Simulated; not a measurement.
# Relaxation of HfC, part 2 of 2

Wanted: the geometry at rest of HfC (a borrowed structure type, volume estimated), relaxing cell and atoms, and its electronic structure there.

DFT, PBEsol, spin-orbit coupling, plane waves, PAW. Relaxing cell and atoms.

## (3) The log goes on

The log, continued:

```text
SCF iter   3: F=—  HF=-15864.858026 eV  |F-HF|=—  |Δ(HF+E_count)|=   5.31e-2  S|Δr|=    0.00e0  Δρ=6.14e-3  dr2=9.45e-3  dr2_m=0.00e0 (ungated)  ethr=5.25e-4  |M|=0.00e0 ∫|m|=0.00e0 μB  |m|>n=0.0e0 m-floor=0.0e0 τ_xc=0.0e0  β_m=0.54  ⟨swp⟩=2.0  Hψ=7344  notcnv=0
SCF iter   4: F=—  HF=-15864.848134 eV  |F-HF|=—  |Δ(HF+E_count)|=   9.89e-3  S|Δr|=    0.00e0  Δρ=3.43e-3  dr2=2.52e-3  dr2_m=0.00e0 (ungated)  ethr=3.15e-5  |M|=0.00e0 ∫|m|=0.00e0 μB  |m|>n=0.0e0 m-floor=0.0e0 τ_xc=0.0e0  β_m=0.70  ⟨swp⟩=2.0  Hψ=8188  notcnv=0
SCF iter   5: F=—  HF=-15864.847471 eV  |F-HF|=—  |Δ(HF+E_count)|=   6.63e-4  S|Δr|=    0.00e0  Δρ=1.20e-3  dr2=1.80e-4  dr2_m=0.00e0 (ungated)  ethr=8.41e-6  |M|=0.00e0 ∫|m|=0.00e0 μB  |m|>n=0.0e0 m-floor=0.0e0 τ_xc=0.0e0  β_m=0.82  ⟨swp⟩=2.4  Hψ=6029  notcnv=0
SCF iter   6: F=—  HF=-15864.847425 eV  |F-HF|=—  |Δ(HF+E_count)|=   4.62e-5  S|Δr|=    0.00e0  Δρ=2.54e-4  dr2=9.44e-6  dr2_m=0.00e0 (ungated)  ethr=6.00e-7  |M|=0.00e0 ∫|m|=0.00e0 μB  |m|>n=0.0e0 m-floor=0.0e0 τ_xc=0.0e0  β_m=0.91  ⟨swp⟩=2.0  Hψ=7394  notcnv=0
SCF iter   7: F=—  HF=-15864.847425 eV  |F-HF|=—  |Δ(HF+E_count)|=   5.93e-7  S|Δr|=    0.00e0  Δρ=4.92e-5  dr2=3.28e-7  dr2_m=0.00e0 (ungated)  ethr=3.15e-8  |M|=0.00e0 ∫|m|=0.00e0 μB  |m|>n=0.0e0 m-floor=0.0e0 τ_xc=0.0e0  β_m=0.96  ⟨swp⟩=2.0  Hψ=7380  notcnv=0
SCF iter   8: F=-15864.847425 eV  HF=-15864.847425 eV  |F-HF|=1.41e-8  |Δ(HF+E_count)|=   1.25e-7  S|Δr|=    0.00e0  Δρ=9.34e-6  dr2=1.31e-8  dr2_m=0.00e0 (ungated)  ethr=6.67e-10  |M|=0.00e0 ∫|m|=0.00e0 μB  |m|>n=0.0e0 m-floor=0.0e0 τ_xc=0.0e0  ⟨swp⟩=13.8  Hψ=39648  notcnv=0
SCF 3 converged in 8 iterations: F = -15864.847425 eV  dr2 = 1.31e-8
  Residual-converged pass: ⟨swp⟩=1.0  Hψ=4705  notcnv=0  max |occ|·‖R‖ = 7.1e-9 eV (tolerance 1.0e-8 eV)  dr2=1.31e-8  dr2_m=0.00e0 (ungated)  dr2_onsite=4.90e-8  max |Δocc| = 1.7e-11
relax step   3: F+E_penalty+E_count = -15864.84742521 eV  Δ(F+E_penalty+E_count) = -2.204e-1 eV  max|allowed force component| = 6.465e-1 eV/Å  Δτ_max = 0.1949 Å  P = +12.279 GPa  Ω = 23.397 Å³  energy of the carried Pulay correction = +9.527e-3 eV  (8 SCF iters, dr2 threshold 2.00e-7 eV, accepted)
[... 11 lines left out ...]
relax step   4: F+E_penalty+E_count = -15864.92119514 eV  Δ(F+E_penalty+E_count) = -7.377e-2 eV  max|allowed force component| = 2.590e-3 eV/Å  Δτ_max = 0.0499 Å  P = -1.176 GPa  Ω = 24.534 Å³  energy of the carried Pulay correction = +7.532e-3 eV  (6 SCF iters, dr2 threshold 2.00e-7 eV, accepted)
[... 9 lines left out ...]
relax step   5: F+E_penalty+E_count = -15864.92183578 eV  Δ(F+E_penalty+E_count) = -6.406e-4 eV  max|allowed force component| = 1.200e-4 eV/Å  Δτ_max = 0.0002 Å  P = -0.005 GPa  Ω = 24.418 Å³  energy of the carried Pulay correction = +7.732e-3 eV  (4 SCF iters, dr2 threshold 2.00e-7 eV, accepted)
[... 8 lines left out ...]
relax step   6: F+E_penalty+E_count = -15864.92183763 eV  Δ(F+E_penalty+E_count) = -1.850e-6 eV  max|allowed force component| = 1.365e-5 eV/Å  Δτ_max = 0.0000 Å  P = -0.001 GPa  Ω = 24.417 Å³  energy of the carried Pulay correction = +7.733e-3 eV  (3 SCF iters, dr2 threshold 7.07e-9 eV, accepted)
[... 12 lines left out ...]
relax step   7: F+E_penalty+E_count = -15864.91866721 eV  Δ(F+E_penalty+E_count) = +3.170e-3 eV  max|allowed force component| = 1.320e-5 eV/Å  Δτ_max = 0.0000 Å  P = -0.206 GPa  Ω = 24.417 Å³  stress off target by 2.14e-1 GPa  SCF on the basis re-selected at this cell (its energy is not comparable with the rows above)  (7 SCF iters)
[... 8 lines left out ...]
relax step   8: F+E_penalty+E_count = -15864.91871231 eV  Δ(F+E_penalty+E_count) = -4.510e-5 eV  max|allowed force component| = 1.439e-5 eV/Å  Δτ_max = 0.0000 Å  P = -0.000 GPa  Ω = 24.397 Å³  energy of the carried Pulay correction = +3.206e-5 eV  (2 SCF iters, dr2 threshold 1.15e-7 eV, accepted)
Projection manifold: j_resolved (fully-relativistic pseudo-atomic orbitals)
iter 1 solved again at ethr=1.37e-8 eV; its pass at ethr=3.10e-3 eV (dr2=4.12e-6 eV) is discarded
SCF iter   1: F=—  HF=-15864.918584 eV  |F-HF|=—  |Δ(HF+E_count)|=         —  Δρ=2.35e-5  dr2=1.06e-7  dr2_m=0.00e0 (ungated)  ethr=1.37e-8  |M|=0.00e0 ∫|m|=0.00e0 μB  |m|>n=0.0e0 m-floor=0.0e0 τ_xc=0.0e0  β_m=0.30  ⟨swp⟩=4.0  Hψ=31540  notcnv=0
SCF iter   2: F=—  HF=-15864.918584 eV  |F-HF|=—  |Δ(HF+E_count)|=   4.84e-8  S|Δr|=    0.00e0  Δρ=1.59e-5  dr2=3.78e-8  dr2_m=0.00e0 (ungated)  ethr=3.54e-10  |M|=0.00e0 ∫|m|=0.00e0 μB  |m|>n=0.0e0 m-floor=0.0e0 τ_xc=0.0e0  β_m=0.47  ⟨swp⟩=2.0  Hψ=6826  notcnv=0
SCF iter   3: F=—  HF=-15864.918584 eV  |F-HF|=—  |Δ(HF+E_count)|=   1.22e-8  S|Δr|=    0.00e0  Δρ=6.30e-6  dr2=9.15e-9  dr2_m=0.00e0 (ungated)  ethr=1.26e-10  |M|=0.00e0 ∫|m|=0.00e0 μB  |m|>n=0.0e0 m-floor=0.0e0 τ_xc=0.0e0  β_m=0.49  ⟨swp⟩=2.0  Hψ=7602  notcnv=0
SCF iter   4: F=—  HF=-15864.918584 eV  |F-HF|=—  |Δ(HF+E_count)|=   1.98e-9  S|Δr|=    0.00e0  Δρ=2.50e-6  dr2=1.30e-9  dr2_m=0.00e0 (ungated)  ethr=3.05e-11  |M|=0.00e0 ∫|m|=0.00e0 μB  |m|>n=0.0e0 m-floor=0.0e0 τ_xc=0.0e0  β_m=0.47  ⟨swp⟩=2.0  Hψ=7630  notcnv=0
SCF iter   5: F=—  HF=-15864.918584 eV  |F-HF|=—  |Δ(HF+E_count)|=  1.38e-10  S|Δr|=    0.00e0  Δρ=1.06e-6  dr2=8.80e-11  dr2_m=0.00e0 (ungated)  ethr=4.34e-12  |M|=0.00e0 ∫|m|=0.00e0 μB  |m|>n=0.0e0 m-floor=0.0e0 τ_xc=0.0e0  β_m=0.62  ⟨swp⟩=2.0  Hψ=5674  notcnv=0
SCF iter   6: F=-15864.918584 eV  HF=-15864.918584 eV  |F-HF|=7.28e-12  |Δ(HF+E_count)|=  1.09e-11  S|Δr|=    0.00e0  Δρ=7.02e-8  dr2=4.22e-13  dr2_m=0.00e0 (ungated)  ethr=1.00e-12  |M|=0.00e0 ∫|m|=0.00e0 μB  |m|>n=0.0e0 m-floor=0.0e0 τ_xc=0.0e0  ⟨swp⟩=5.8  Hψ=19430  notcnv=0
SCF 9 converged in 6 iterations: F = -15864.918584 eV  dr2 = 4.22e-13
relax step   9: F+E_penalty+E_count = -15864.91858394 eV  Δ(F+E_penalty+E_count) = +1.284e-4 eV  max|allowed force component| = 1.534e-5 eV/Å  Δτ_max = 0.0000 Å  P = +0.000 GPa  Ω = 24.397 Å³  stress off target by 1.98e-3 GPa  SCF on the basis re-selected at this cell (its energy is not comparable with the rows above)  (6 SCF iters)
basis re-selected at this cell: Δ(F+E_penalty+E_count) = +1.284e-4 eV, ΔP = +0.001 GPa vs the last step (what re-selecting the basis moved, of the pressure what is left beyond the Pulay correction that the steps carried, after the strain that the cell walked since its last selection, with what the two solves' SCF thresholds leave and, on support functions, any second-order correction that the steps lacked; it is no measure of the basis error at this ecutwfc). This SCF's stress stands 1.98e-3 GPa from its target on what of the cell is left free (relax.cell.stress_tol is 5.00e-2 GPa) and its largest allowed force component is 1.53e-5 eV/Å (relax.f_tol is 1.00e-2 eV/Å): within both
SCF converged after 6 iterations
Stability not checked: this state was not tested for a lower state beside it, because cold or Methfessel-Paxton smearing, or corrected tetrahedra, fill the levels in a way that the test cannot read (fill_not_monotonic; see scf.lower_state_search)
Magnetization: |M| = 0.0000 μB,  M = (+0.0000, +0.0000, +0.0000) μB
Absolute magnetization: 0.0000 μB (∫|m|)
  site 0: m = (+0.0000, +0.0000, +0.0000) μB, |m| = 0.0000 μB  (R = 0.95 Å)
  site 1: m = (+0.0000, +0.0000, +0.0000) μB, |m| = 0.0000 μB  (R = 0.95 Å)
Free energy (F): -15864.918584 eV
Harris-Foulkes:  -15864.918584 eV  (|F-HF|=7.28e-12)
Internal energy: -15864.918492 eV  (E = F + TS)
E sigma→0 (E₀):  -15864.918553 eV
Entropy (-TS):   -0.000092 eV (-0.046 meV/atom)
Fermi energy:    20.604398 eV
Step filling:    the computed levels leave a gap of 0.0000 eV = 0.0 smearing widths at the electron count; against every level under it full and every level over it empty, smearing changes F+E_penalty+E_count by -0.933 meV and its σ→0 estimate by -0.903 meV
--- Per-component energies (eV) ---
  E_band       = 130.015787
  E_kinetic    = 513.470748
  E_local      = -4911.284229  (includes V_loc(G=0)·N_el)
  E_nonlocal   = -1212.460802
  E_hartree    = 2327.466983
  E_xc         = -346.502393
  E_vxc        = -327.174842  (∫ρ·V_xc dr)
  E_paw        = -6920.811117  (= ΣΔE_a)
  E_vpaw       = 1412.530970  (= ΣTr[D̂ρ^β])
  E_aug_tail   = 0.000005  (compensation charges beyond the density's cutoff)
  E_ewald      = -5316.074801
  E_core_change = 1.277113  (= ΣΔE_core)
  E_smearing   = -0.000092  (= −TS)
  E_closure    = -0.000000  (closes the sum)
  Σ components = -15864.918584   (vs F -15864.918584, Δ=0.00e0)
--- Forces (eV/Å), atoms counted from 1 ---
  atom   1  C      0.00000213    -0.00001534     0.00000980
  atom   2  Hf    -0.00000214     0.00001535    -0.00000980
  max |Σ_I F_I| component: 9.71e-9 eV/Å
--- Stress (GPa, compression-positive) ---
        0.000558       0.001034      -0.001175
        0.001034       0.000230      -0.000412
       -0.001175      -0.000412      -0.000580
  P = ⅓ Tr σ = 0.0001 GPa (0.001 kbar)
--- Band table (eV; the first three rows and the last of 112) ---
  k-point 0: bands = ["-40.1998", "-40.1998", "-14.4161", "-14.4161", "-6.5646", "-6.5646", "-6.5646", "-6.5646", "8.1890", "8.1890", "8.9127", "8.9127", "8.9127", "8.9127", "8.9249", "8.9249", "10.6049", "10.6049", "10.6539", "10.6539", "10.6773", "10.6773", "10.6773", "10.6773", "21.6094", "21.6094", "21.8003", "21.8003", "21.8003", "21.8003", "21.8482", "21.8482", "21.8482", "21.8482", "22.1411", "22.1411", "24.0967", "24.0967"]
  k-point 1: bands = ["-40.1879", "-40.1879", "-14.4614", "-14.4614", "-6.7458", "-6.7458", "-6.5876", "-6.5876", "8.8022", "8.8022", "8.9169", "8.9169", "8.9245", "8.9245", "9.0024", "9.0024", "10.6224", "10.6224", "10.6552", "10.6552", "10.6738", "10.6738", "10.6775", "10.6775", "19.0734", "19.0734", "19.7531", "19.7531", "19.8054", "19.8054", "22.8291", "22.8291", "22.8563", "22.8563", "23.2657", "23.2657", "26.5650", "26.5650"]
  k-point 2: bands = ["-40.1641", "-40.1641", "-14.5532", "-14.5532", "-7.0798", "-7.0798", "-6.6330", "-6.6330", "8.8893", "8.8893", "8.9244", "8.9244", "8.9267", "8.9267", "10.3694", "10.3694", "10.6508", "10.6508", "10.6710", "10.6710", "10.6851", "10.6851", "10.9498", "10.9498", "16.1747", "16.1747", "18.0632", "18.0632", "18.1420", "18.1420", "24.3287", "24.3287", "24.6914", "24.6915", "24.7934", "24.7934", "29.7706", "29.7706"]
  k-point 111: bands = ["-40.1521", "-40.1521", "-14.5995", "-14.5995", "-7.2345", "-7.2345", "-6.6555", "-6.6555", "8.8903", "8.8903", "8.9248", "8.9248", "8.9324", "8.9324", "10.5338", "10.5338", "10.6531", "10.6531", "10.6717", "10.6717", "10.6985", "10.6985", "12.3542", "12.3542", "14.3084", "14.3084", "17.4675", "17.4675", "17.5546", "17.5546", "26.0176", "26.0176", "26.0318", "26.0318", "26.6443", "26.6443", "27.2532", "27.2532"]
--- Relaxed structure (7 steps of the walk, 7 accepted, 2 SCFs on fresh bases) ---
  F+E_penalty+E_count = -15864.91858394 eV   max|allowed force component| = 1.534e-5 eV/Å   (the final SCF, on the basis selected at the relaxed cell)
  cell:  # Å, volume = 24.3969 Å³
    - [1.1295527958341683e-6, 2.301981857637982, 2.301987268105792]
    - [2.301985756697685, -4.622203544977881e-6, 2.301992124842834]
    - [2.3019700462771864, 2.3019720790009135, 1.1243712916627832e-5]
  atoms:
    - { symbol: C, position: [0.9703856215834037, 0.9279445701851448, 0.009626362036371572] }
    - { symbol: Hf, position: [0.47038537841659683, 0.42794542981485556, 0.5096256379636284] }
--- Löwdin populations: 2 sites ---
  site symbol       q [e]
     0      C      4.6764
     1     Hf     25.2836
  spilling = 0.001333 (of n_electrons = 30.000000)
--- Bader charges: 2 sites ---
  site symbol  charge [e]  shift [e]  m_x [muB]  m_y [muB]  m_z [muB]
     0      C     -1.9044     0.0000     0.0000     0.0000     0.0000
     1     Hf      1.9044     0.0000     0.0000     0.0000     0.0000
  estimated error of the sums over rays = 8.6e-4 e
```

It took 90 s on 2 threads of Intel Xeon Platinum 8488C (Sapphire Rapids), shared host; peak memory 0.69 GiB.

Step by step:

```tsv
step	energy from step 1 (eV/cell)	largest force component (eV/Å)	pressure (GPa)	volume (Å³)
1	0.0000	1.7615	-14.56	29.31
2	-0.8023	1.2299	-5.50	25.72
3	-1.0227	0.6465	12.28	23.40
4	-1.0964	0.0026	-1.18	24.53
5	-1.0971	0.0001	-0.01	24.42
6	-1.0971	0.0000	0.00	24.42
7	-1.0939	0.0000	-0.21	24.42
8	-1.0940	0.0000	0.00	24.40
9	-1.0938	0.0000	0.00	24.40
```

Step 1 is the start. Steps 7, 9 repeat the geometry before on a plane-wave basis chosen anew for that cell, so the energy can jump there without any move; the table keeps such jumps.

| input's cell | before | after | change |
| --- | --- | --- | --- |
| a (Å) | 3.462 | 3.255 | -6.0 % |
| b (Å) | 3.435 | 3.256 | -5.2 % |
| c (Å) | 3.521 | 3.255 | -7.5 % |
| α (°) | 59.66 | 60.00 | +0.34° |
| β (°) | 59.24 | 60.00 | +0.76° |
| γ (°) | 59.79 | 60.00 | +0.21° |
| volume (Å³/atom) | 14.66 | 12.20 | -16.8 % |

The largest move, 0.27 Å, apart from the change of the cell, is shared by several atoms, C1 among them.

## (4) Total and projected density of states

States per cell by energy window, from dos.tsv and pdos.tsv (Gaussian smearing of 0.1 eV; eV from the Fermi level):

```tsv
from	to	total	C p	Hf d
-4.5	-4.0	0.67	0.34	0.23
-4.0	-3.5	0.25	0.14	0.07
-3.5	-3.0	0.41	0.23	0.13
-3.0	-2.5	1.26	0.70	0.50
-2.5	-2.0	1.72	0.91	0.73
-2.0	-1.5	0.29	0.12	0.15
-1.5	-1.0	0.42	0.23	0.18
-1.0	-0.5	0.27	0.17	0.09
-0.5	0.0	0.22	0.16	0.05
0.0	0.5	0.10	0.04	0.06
0.5	1.0	0.23	0.11	0.10
1.0	1.5	0.27	0.07	0.18
```

## (5) How the electrons are shared

By element, from the tables in the log (a charge is positive for electrons lost): Löwdin charges also hold the electrons that the projection spills.

```tsv
element	atoms	Bader charge (e)	Bader volume (Å³)	Löwdin charge (e)
C	1	-1.90	13.0	-0.68
Hf	1	+1.90	11.4	+0.72
```

## (6) Fields in real space

Maps in the plane spanned by a and c at height 0.928 along b (axes of the input's cell), one cell: a runs left to right (10 points from zero), c bottom to top (10 points), 60° apart. Inside the augmentation spheres the fields are the smooth ones.

Valence density. Values in e/Å³, 10 rows by 10 columns:
```
1.69 1.60 1.03 0.50 0.27 0.19 0.21 0.35 0.72 1.36
1.05 1.15 0.87 0.50 0.29 0.20 0.18 0.23 0.38 0.67
0.47 0.59 0.55 0.40 0.27 0.20 0.18 0.18 0.23 0.33
0.25 0.30 0.32 0.28 0.23 0.19 0.18 0.18 0.18 0.20
0.19 0.20 0.21 0.21 0.19 0.19 0.21 0.22 0.22 0.20
0.24 0.20 0.18 0.18 0.18 0.21 0.27 0.34 0.35 0.31
0.44 0.29 0.20 0.18 0.19 0.24 0.35 0.53 0.67 0.62
0.97 0.54 0.30 0.20 0.18 0.24 0.40 0.74 1.17 1.28
1.66 1.09 0.52 0.27 0.19 0.22 0.36 0.75 1.43 1.72
1.68 1.58 0.84 0.39 0.22 0.19 0.28 0.56 1.22 1.72
```

ELF less spin currents. Values, 10 rows by 10 columns:
```
0.34 0.51 0.78 0.73 0.40 0.17 0.24 0.59 0.79 0.69
0.78 0.76 0.80 0.73 0.43 0.15 0.12 0.25 0.61 0.79
0.73 0.77 0.76 0.67 0.40 0.15 0.09 0.11 0.25 0.56
0.39 0.49 0.50 0.45 0.31 0.17 0.11 0.10 0.13 0.23
0.20 0.19 0.19 0.19 0.20 0.21 0.22 0.23 0.23 0.22
0.35 0.18 0.10 0.09 0.13 0.25 0.45 0.56 0.57 0.52
0.70 0.45 0.17 0.09 0.11 0.28 0.60 0.76 0.79 0.78
0.79 0.75 0.46 0.17 0.13 0.28 0.64 0.79 0.76 0.72
0.41 0.77 0.74 0.42 0.19 0.26 0.61 0.80 0.65 0.22
0.03 0.53 0.80 0.65 0.30 0.21 0.47 0.76 0.74 0.18
```

Atoms within 0.2 Å of the plane, in fractions of a and c: C at (0.97, 0.01).

Scans along the contacts give these minima of the density:

```tsv
contact	length (Å)	minimum at (fraction)	density (e/Å³)	ELF less spin currents
C1–Hf2	2.302	0.47	0.501	0.29
```

## (7) What came out

This closing draws on all 2 parts.

| quantity | value |
| --- | --- |
| moves | 6 |
| energy gained | 548.6 meV/atom |
| largest move | 0.27 Å (C1) |
| space group (0.01 Å), before / after | P1 / Fm-3m |
| cell | a = 3.255 Å, b = 3.256 Å, c = 3.255 Å, α = 60.00°, β = 60.00°, γ = 60.00° |
| volume | 12.20 Å³/atom (-16.8 %) |
| pressure at the end | 0.00 GPa |
| formation energy (elements from separate runs) | -0.99 eV/atom |
| character | metal |
| density of states, mean within 0.25 eV of the Fermi level | 0.38 per eV per cell |
| Bader charges | C -1.90, Hf +1.90 e |
| moments | none |

The volume shrank by 16.8 %, and the largest move of an atom is 0.27 Å apart from the change of the cell; the energy fell by 548.6 meV per atom. Within 0.01 Å the space group went from P1 to Fm-3m. Bands cross the Fermi level: a metal; within 0.25 eV of the Fermi level the density of states averages 0.38 per eV per cell, mostly C p (59 %) and Hf d (37 %). The state carries no moments. No starting moment was given, so this is set by the input, not found. By Bader's partition Hf gives up most (+1.90 e) and C takes most (-1.90 e).

Measured lattice constant a of HfC: 4.641 Å (a printed reference work, monograph). This calculation gives 4.604 Å (-0.8 %). The calculation has no thermal expansion or zero-point motion, which count for tenths of a per cent.

Limits of this run: the k mesh is coarse for a cell without a gap; wide smearing.
